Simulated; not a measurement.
Input and command of a plane-wave DFT calculation:

```yaml
crystal:
  lattice:
    - [3.9082803788, 0.0, 0.0]
    - [-1.9541401894, 3.3846700931, 0.0]
    - [0.0, 0.0, 6.4136010786]
  atoms:
    - { symbol: In, position: [0.0, 0.0, 0.50019625] }
    - { symbol: In, position: [0.6666666667, 0.3333333333, 0.00019625] }
    - { symbol: P, position: [0.6666666667, 0.3333333333, 0.37480475] }
    - { symbol: "N", position: [0.0, 0.0, 0.87480475], spin: 1.0 }
basis:
  ecutwfc: 420
kpoints:
  mp_grid: { grid: [6, 6, 4] }
hamiltonian:
  xc: pbesol
scf:
  occupations: { method: gaussian, width: 0.1 }
  lower_state_search: "off"
output:
  forces: true
  stress: true
  eigenvalues: true
  populations: true
magnetization:
  spin_polarized: true
```

```bash
dft run input.yaml --threads 2 --pin off --max-ram 6144MiB --backend cpu --events-out ev --progress --plain --runs-dir out
```

Processor: Intel(R) Xeon(R) Platinum 8488C (Sapphire Rapids), 2 threads, on a host shared with other jobs.

Problem. How long does it run, and how much memory does it take?

Solution. About 5.3 s on 2 threads of Intel(R) Xeon(R) Platinum 8488C (Sapphire Rapids), on a shared host, peak memory 0.45 GiB. It solves 23 bands at 24 k points (the mesh reduced by symmetry) with about 1689 plane waves, in 15 SCF iterations.
